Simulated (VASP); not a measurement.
A run of VASP 6.6.1:

The input INCAR:

```
PREC = Accurate ; ENCUT = 450
EDIFF = 1E-6 ; ISMEAR = 0
SIGMA = 0.02 ; LREAL = False
LASPH = True ; NELM = 80
ALGO = Fast ; ISIF = 2
LWAVE = False ; LCHARG = False
GGA = PE ; IVDW = 12
```

The input KPOINTS:

```
Automatic mesh
0
Gamma
  2 2 2
```

Contents of POSCAR:

```
Si4HO8
1.0
    7.4000000000      0.0000000000      0.0000000000
    0.0000000000      7.4000000000      0.0000000000
    0.0000000000      0.0000000000      7.4000000000
Si O H
8 16 2
Direct
    0.0000000000      0.0000000000      0.0000000000
    0.0000000000      0.5000000000      0.5000000000
    0.5000000000      0.5000000000      0.0000000000
    0.5000000000      0.0000000000      0.5000000000
    0.7500000000      0.2500000000      0.7500000000
    0.2500000000      0.2500000000      0.2500000000
    0.2500000000      0.7500000000      0.7500000000
    0.7500000000      0.7500000000      0.2500000000
    0.1250000000      0.1250000000      0.1250000000
    0.8750000000      0.3750000000      0.6250000000
    0.3750000000      0.6250000000      0.8750000000
    0.6250000000      0.8750000000      0.3750000000
    0.3750000000      0.8750000000      0.6250000000
    0.8750000000      0.6250000000      0.3750000000
    0.6250000000      0.3750000000      0.8750000000
    0.1250000000      0.6250000000      0.6250000000
    0.8750000000      0.8750000000      0.1250000000
    0.3750000000      0.1250000000      0.3750000000
    0.3750000000      0.3750000000      0.1250000000
    0.8750000000      0.1250000000      0.8750000000
    0.6250000000      0.1250000000      0.6250000000
    0.1250000000      0.8750000000      0.8750000000
    0.1250000000      0.3750000000      0.3750000000
    0.6250000000      0.6250000000      0.1250000000
    0.4459459500      0.5000000000      0.5000000000
    0.5540540500      0.5000000000      0.5000000000
```

Potentials or basis: VASP PAW PBE potentials, release 64 (Si, O, H).

Run with:

```sh
$ cat potpaw_PBE.64/Si/POTCAR potpaw_PBE.64/O/POTCAR potpaw_PBE.64/H/POTCAR > POTCAR
$ mpirun -np 1 vasp_std > vasp.out
```

Hardware: 1 thread of Intel(R) Xeon(R) 6975P-C (Granite Rapids), with other jobs on the host.

Problem. How long does it take, and how much memory?

Solution. Wall time 2.2 min on 1 thread of Intel(R) Xeon(R) 6975P-C (Granite Rapids), on a shared host, peak memory 0.44 GiB. Counts: scf iterations 18, k points 6.
